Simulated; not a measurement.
# Piezoelectric tensor of YSc$_{3}$O$_{6}$

Method: DFT PBE, scalar-relativistic, plane waves, PAW. Cutoff 420 eV, 6×6×2 k-points (Γ-centred), fixed occupations. No spin polarisation.

The cell, relaxed at this level:
```
CELL_PARAMETERS angstrom
3.46587 0.00000 0.00000
-1.73294 3.00153 0.00000
0.00000 0.00000 11.41524
ATOMIC_POSITIONS crystal
Y 0.33333 0.66667 0.11699
Sc 0.66667 0.33333 0.37778
Sc 0.66667 0.33333 0.86088
Sc 0.33333 0.66667 0.62103
O 0.66667 0.33333 0.18705
O 0.66667 0.33333 0.67550
O 0.33333 0.66667 0.33801
O 0.33333 0.66667 0.82054
O 0.00000 0.00000 0.99336
O 0.00000 0.00000 0.50885
```

The cell was found from a structure generator's guess, not taken from experiment.

Give the relaxed-ion proper piezoelectric stress tensor e_iJ (C/m², Voigt columns xx yy zz yz xz xy).

Results:

```
x    0.00  0.00  0.00  0.00 -0.69  0.18
y    0.18 -0.18  0.00 -0.69  0.00  0.00
z   -0.74 -0.74 -1.18  0.00  0.00  0.00
```
Signs follow the orientation of the cell as given.

Timing: the PBE elastic-constant run behind this (10 atoms in its input) took 5.5 min (wall time) on 4 threads of Intel Xeon at 2.7 GHz, with a peak memory of 0.61 GiB. The host was shared, and the program was a development build.
